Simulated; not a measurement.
Computed with DFT PBE, scalar-relativistic, plane waves, PAW. Settings: cutoff 420 eV, Γ-centred meshes spaced at most about 0.3 Å⁻¹, and about 0.25 Å⁻¹ or finer for metals (2π included), Gaussian smearing. No spin polarisation.

Each guess is relaxed in cell and atoms at zero pressure, on a coarse mesh first where it starts far from rest and then on a converged one. The steps can't lower the symmetry of the start, but it can rise. Energies are static (0 K, no zero-point motion).

Two unrelaxed guesses for HfAl2N3:

A.

```xyz
12
Lattice="3.3142 0.0000 0.0000 -1.6571 2.8702 0.0000 0.0000 0.0000 17.1850" Properties=species:S:1:pos:R:3 pbc="T T T"
Hf    1.6571    0.9567   15.7529
Hf    0.0000    1.9134    1.4320
Al    1.6571    0.9567    4.2962
Al    1.6571    0.9567   10.0245
Al    0.0000    1.9134   12.8887
Al    0.0000    1.9134    7.1605
N     0.0000    0.0000   11.4567
N     0.0000    0.0000    0.0000
N     0.0000    0.0000    5.7283
N     0.0000    0.0000   14.3207
N     0.0000    0.0000    2.8642
N     0.0000    0.0000    8.5925
```

B.

```xyz
12
Lattice="3.3980 0.0000 0.0000 -1.6990 2.9428 0.0000 0.0000 0.0000 16.3471" Properties=species:S:1:pos:R:3 pbc="T T T"
Hf    1.6990    0.9809   13.6188
Hf    0.0000    1.9619   16.3432
Al    1.6990    0.9809    2.7206
Al    1.6990    0.9809    8.1696
Al    0.0000    1.9619    5.4452
Al    0.0000    1.9619   10.8942
N     1.6990    0.9809    4.7990
N     1.6990    0.9809   10.2480
N     1.6990    0.9809   15.6971
N     0.0000    1.9619    2.0744
N     0.0000    1.9619    7.5236
N     0.0000    1.9619   12.9726
```

**Question.** Which guess leads to the lower structure, and by how much?

**Answer.** B ends lower, by 0.35 eV/atom. A: P-3m1 at 13.6 Å³/atom → P-3m1 at 10.1 Å³/atom; B: P3m1 at 13.6 Å³/atom → P3m1 at 12.1 Å³/atom. Counting N atoms around Al and Hf (those within 1.25 times the shortest such distance or 1.15 times the sum of covalent radii, 1.27 where that leaves under three), the end of A has Hf 6, Al 6 and the end of B has Hf 4, Al 4. End of A. Conventional cell: a = 2.972 Å, c = 15.788 Å. Around Hf lie 6 N at 2.20–2.25 Å, 6 Hf at 2.97 Å and 3 Al at 3.21 Å; Al on its first site has 6 N at 2.12–2.13 Å, 9 Al at 2.97–3.07 Å and 3 Hf at 3.21 Å; N on a site of symmetry 3m has 6 Al at 2.13–2.14 Å and 2 N at 2.51–2.55 Å; 4 more sites not described. End of B. Conventional cell: a = 3.242 Å, c = 15.967 Å. Around Hf on its first site lie 4 N at 2.09–2.15 Å; around Al on its first site lie 4 N at 1.92–1.95 Å; N on its first site has 4 Al at 1.92–1.95 Å; 9 more sites not described.

Ends held by symmetry can be saddle points. Spin–orbit coupling, which can matter for Hf, is left out.
